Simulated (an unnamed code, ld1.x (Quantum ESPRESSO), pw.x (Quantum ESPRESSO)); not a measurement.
Equation-of-state test of one PAW potential (iron)

```json
{
 "Element": "iron (Fe)",
 "Generator": "ld1.x (Quantum ESPRESSO) 7.5",
 "Type": "PAW",
 "Functional": "PBE",
 "Relativity": "scalar-relativistic",
 "Frozen core": "[Ar]",
 "Valence charge": "8",
 "Reference configuration": "3d6 4s1 4p1",
 "Partial waves": "4s (bound): rcut 2.00, rcutus 2.55 bohr; 4s channel at 4.15 Ry: rcut 2.00, rcutus 2.55 bohr; 4p (bound): rcut 2.65, rcutus 3.90 bohr; 4p channel at 4.55 Ry: rcut 2.65, rcutus 3.90 bohr; 3d (bound): rcut 1.45, rcutus 1.85 bohr; 3d channel at 0.65 Ry: rcut 1.45, rcutus 1.85 bohr",
 "Local potential": "all-electron potential smoothed inside 2.20 bohr (lloc = -1)",
 "Core correction": "a·sin(br)/r model core inside 1.20 bohr",
 "Augmentation charge": "PSQ, inside the norm-conserving radii"
}
```

Atomic tests: cutoffs needed: 30 Ry and 50 Ry (the cutoffs (Ry, on a coarse ladder) from which the occupation-weighted sum of valence levels, in a spherical-Bessel basis at the reference potential, stays within 10 and 1 mRy of its value at 400 Ry); ghost test: no extra level below or beside the all-electron valence levels (s, p, d, f tested) (spherical-Bessel basis up to 400 Ry, 20 bohr box); configuration tests: 1 of 7 tests not solved or not reliable.

Crystal test: diamond Fe in pw.x 7.5, no spin, 9³ k-points, Fermi–Dirac smearing 0.01 Ry, cutoffs 60/480 Ry. The reference is all-electron LAPW (unnamed code) with the same functional, mesh and smearing; V0 and B0 come from Birch–Murnaghan fits to the pressures at five volumes. Errors are pseudo minus all-electron; Δ is the rms difference of the E(V) curves that follow from these fits, minima aligned, over ±6 % about the mean V0. Mesh and smearing are coarse, so the numbers serve the comparison and aren't converged zero-temperature values; the lattice is a test structure that the element need not adopt. Spin polarisation and strong correlation are left out, which matters for this element.

| V (Å³/atom) | P all-electron (GPa) | P pseudo (GPa) |
| --- | --- | --- |
| 13.800 | 8.59 | 7.12 |
| 14.163 | 3.90 | 2.56 |
| 14.526 | -0.18 | -1.42 |
| 14.889 | -3.74 | -4.90 |
| 15.252 | -6.84 | -7.95 |

All-electron: a0 = 4.878 Å (V0 = 14.51 Å³/atom), B0 = 153.1 GPa.

Pseudopotential: mean pressure error (GPa): -1.26; a0 (Å): 4.865; a0 error (%): -0.27; B0 error (%): +1.2; Δ (meV/atom): 4.0. The largest radius (3.90 bohr) exceeds half the bond length (2.00 bohr), so the spheres overlap, which is one possible source of error among others. Atomic configuration tests: 1 of 7 tests not solved or not reliable.

Task: At the middle volume, how do free energy and pressure move when the wave cutoff is lowered (ecutrho held at 480 Ry)?

Result:

```tsv
cutoff (Ry)	shift of F (meV/atom)	shift of P (GPa)
27	+423.8	+5.88
36	+303.4	-1.93
48	+16.3	-1.99
```

The 8 pw.x runs together took about 8 min on one core of a shared server CPU.
